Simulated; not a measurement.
## Ga started on a Si site in α-quartz SiO2, 72 atoms, charge −1

All numbers come from an electronic-structure code (PAW, plane waves, no spin–orbit coupling) at the single k point (¼, ¼, ¼) without its symmetry partners. The atoms were relaxed with PBEsol in a fixed cell; other functionals are single points on those atoms unless said otherwise. The valence top and gap of the host come from its small cell on a dense mesh, with the band extrema sought between the mesh points, lined up by the mean potential, PBEsol gap 5.72 eV, HSE06 gap 7.67 eV. The charge correction uses an assumed dielectric constant of 4.5.

Cell: a = 9.902 Å, b = 9.902 Å, c = 10.886 Å, α = 90.00°, β = 90.00°, γ = 120.00°.

Nearest atoms after relaxation, from the placed atom (for vacancies from the middle of the vacant sites): O at 1.81 Å, O at 1.81 Å, O at 1.82 Å, O at 1.82 Å, Si at 3.10 Å, Si at 3.11 Å, Si at 3.12 Å, Si at 3.12 Å.

Chemical potentials μ are those of reference phases of the elements at zero temperature by the same functional (the usual solids, diamond for C, grey Sn, and the molecules H2, N2, O2, F2, Cl2, Br2 and S8).

| functional | E(defect) − E(host) − Σ nμ + q·E_VBM (eV) | monopole (eV) | alignment (eV) | formation energy at E_F = VBM (eV) | moment (μB) | wall time, shared host |
| --- | --- | --- | --- | --- | --- | --- |
| PBEsol | 6.23 | 0.47 | -0.08 | 6.62 | 0 (no spin) | 8 s on NVIDIA GB300 (relaxation) |
| HSE06 | 7.50 | 0.47 | -0.08 | 7.89 | 0 (no spin) | 20 s on NVIDIA GB300 |

HSE06 one-electron levels near the gap (the ten most localised at most), from the host's valence top, not corrected for the charge's images:

```tsv
level (eV)	spin	filling	atoms sharing it	element of the atom with most weight
-0.26	both	2.00	37.5	spread
-0.21	both	2.00	33.3	spread
-0.14	both	2.00	28.2	spread
-0.11	both	2.00	20.6	O
-0.07	both	2.00	12.2	O
-0.06	both	2.00	18.0	O
0.25	both	2.00	8.8	O
0.36	both	2.00	7.5	O
0.39	both	2.00	7.9	O
0.49	both	2.00	6.8	O
```

All elements are taken at their own reference at once; growth conditions shift these energies, within the limits that competing phases set.

One k point and a cell of this size can leave errors of several tenths of an eV in such numbers.
